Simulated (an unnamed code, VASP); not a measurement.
# AlN in VASP and in the unnamed code

File INCAR:

```
ALGO = Normal ; DIPOL = 0.5 0.5 0.380
EDIFF = 1E-6 ; ENCUT = 520
GGA = PE ; IDIPOL = 3
ISIF = 2 ; ISMEAR = 0
IVDW = 12 ; LASPH = True
LCHARG = False ; LDIPOL = True
LREAL = False ; LWAVE = False
NBANDS = 16 ; NELM = 100
PREC = Accurate ; SIGMA = 0.05
```

KPOINTS

```
k-points
0
Gamma
  9 9 1
```

The input POSCAR:

```
AlN
1.0
    3.1214342214      0.0000000000      0.0000000000
   -1.5607171107      2.7032413320      0.0000000000
    0.0000000000      0.0000000000     17.5000000000
Al N
2 2
Direct
    0.3333333333      0.6666666667      0.2571428571
    0.3333333333      0.6666666667      0.5028571429
    0.6666666667      0.3333333333      0.2571428571
    0.6666666667      0.3333333333      0.5028571429
```

Input for the unnamed code:

```yaml
crystal:
  lattice:
    - [3.1214342214, 0.0, 0.0]
    - [-1.5607171107, 2.703241332, 0.0]
    - [0.0, 0.0, 17.5]
  atoms:
    - { symbol: Al, position: [0.3333333333, 0.6666666667, 0.2571428571] }
    - { symbol: "N", position: [0.6666666667, 0.3333333333, 0.2571428571] }
    - { symbol: Al, position: [0.3333333333, 0.6666666667, 0.5028571429] }
    - { symbol: "N", position: [0.6666666667, 0.3333333333, 0.5028571429] }
basis:
  ecutwfc: 420
kpoints:
  mp_grid: { grid: [9, 9, 1] }
hamiltonian:
  xc: pbe
  dispersion: d3bj
scf:
  occupations: { method: gaussian, width: 0.05 }
output:
  forces: true
  eigenvalues: true
efield:
  axis: 3
  dipole_correction: true
  ramp_width: 0.04
```

Alike in both runs: task single point; functional PBE; dispersion D3(BJ); k mesh 9 × 9 × 1; occupations gaussian, width 0.05 eV; no spin polarisation.

|  | VASP | unnamed code |
| --- | --- | --- |
| version | VASP 6.6.1 | unnamed code |
| potentials or method | VASP PAW PBE potentials, release 64 (Al, N) | scalar-relativistic, plane waves, PAW |
| plane-wave cutoff (eV) | 520 | 420 |
| valence electrons in the cell | 16 | 16 |

```csv
,VASP,unnamed code,unnamed code less VASP
gap on the k mesh at the Fermi level (eV),2.43,2.43,+0.001
least direct gap on the mesh (eV),3.23,3.23,0.000
rms of the force components (eV/Å),0.022,0.022,-0.0001
```

A hybrid or GW would open this gap; PBE tends to underestimate it.

Time and hardware:

- unnamed code: 0.71 s of wall time on 4 threads of an Arm Neoverse V2, started by `dft run input.yaml --threads 4 --pin off --max-ram 12288MiB --backend cpu --events-out ev --progress --plain --runs-dir out`.

Each run was timed once on a host shared with other jobs, which can slow it. A run may also have computed things that aren't shown. The unnamed code was a development build. These times show the scale of the cost.
